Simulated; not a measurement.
# Relaxing thallium (diamond)

The calculation used DFT, LDA (PW92), plane waves (420 eV) with PAW, scalar-relativistic. (PAW data from PBE, frozen cores regenerated.)

k-point mesh 8×8×8, Fermi-Dirac smearing 0.1 eV, no spin polarisation. Cell and atoms relax.

Starting structure:

```xyz
2
Lattice="0.0000 3.3576 3.3576 3.3576 0.0000 3.3576 3.3576 3.3576 0.0000" Properties=species:S:1:pos:R:3 pbc="T T T"
Tl    0.8394    0.8394    0.8394
Tl    5.8757    5.8757    5.8757
```

Question: What cell does the relaxation end in?

Answer: Fd-3m with a = 6.748 Å; 38.41 Å³ per atom against 37.85 at the start (1.5 %).

Question: How much energy does the relaxation gain?

Answer: 0.8 meV per atom.

The run behind this (2 atoms in its input) took 4.8 s (wall time) on 2 threads (processor not recorded). The program was a development build.
